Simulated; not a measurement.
Relaxed free-standing sheet of La2CO2:

```yaml
crystal:
  lattice:
    - [3.79663, 0.00000, 0.00000]
    - [-1.89831, 3.28798, 0.00000]
    - [0.00000, 0.00000, 34.00000]
  periodic: [true, true, false]
  atoms:
    - { symbol: La, position: [0.33333, 0.66667, 0.55492] }
    - { symbol: La, position: [0.66667, 0.33333, 0.44508] }
    - { symbol: C, position: [0.00000, 0.00000, 0.50000] }
    - { symbol: O, position: [0.66667, 0.33333, 0.57596] }
    - { symbol: O, position: [0.33333, 0.66667, 0.42404] }
```

Computed with an electronic-structure code, DFT PBE+D3(BJ), scalar-relativistic, plane waves, PAW. Settings: cutoff 420 eV, Γ-centred mesh 12×12×1 on the computed 5-atom cell, Gaussian smearing of 0.10 eV; no spin polarisation. No periodic images along c.

```
Band gap on the sampled k points : none (metal)
Work function                    : 4.80 eV
Bader charges (e)                : La1 1.89, La2 1.89, C3 -1.21, O4 -1.28, O5 -1.28
```

Path Γ–M–K–Γ, 16 steps a segment, one row in 4; levels in eV from the Fermi level, bands counted among those of the PAW valence electrons:

```tsv
k (1/Å)	point	band 16	band 17	band 18	band 19	band 20	band 21
0.000	Γ	-2.65	-2.46	-0.41	0.65	0.65	2.90
0.239		-2.51	-2.41	-0.22	0.23	0.54	2.98
0.478		-2.25	-2.23	-0.48	-0.02	0.35	3.03
0.717		-1.88	-1.79	-0.82	-0.15	0.27	2.98
0.956	M	-1.60	-1.59	-0.86	-0.29	0.27	2.94
1.093		-1.66	-1.63	-0.85	-0.24	0.16	3.02
1.231		-1.80	-1.74	-0.79	-0.14	-0.10	3.17
1.369		-1.93	-1.74	-0.69	-0.38	-0.07	3.27
1.507	K	-2.08	-1.68	-0.57	-0.57	-0.07	3.28
1.783		-1.98	-1.86	-0.64	-0.31	0.00	3.30
2.059		-2.20	-2.18	-0.52	0.00	0.13	3.18
2.335		-2.48	-2.40	-0.17	0.13	0.49	3.01
2.610	Γ	-2.65	-2.46	-0.41	0.65	0.65	2.90
```

Spin-orbit coupling is left out, which matters for the bands of heavy elements. Empty f levels come out too low without a Hubbard U and can form the conduction band's edge or flat bands above it. The sheet is a generated trial structure of the M2XT2 type, which may not exist.

Timing: the PBE+D3(BJ) single point behind this (5 atoms in its input) took 35 s of wall time on 2 threads of Intel Xeon 6975P-C (Granite Rapids), with a peak memory of 0.84 GiB. The command was `dft run input.yaml --threads 2 --pin off --max-ram 4096MiB --backend cpu --events-out ev --progress --plain --runs-dir out`. The host was shared with other jobs. The program was a development build.
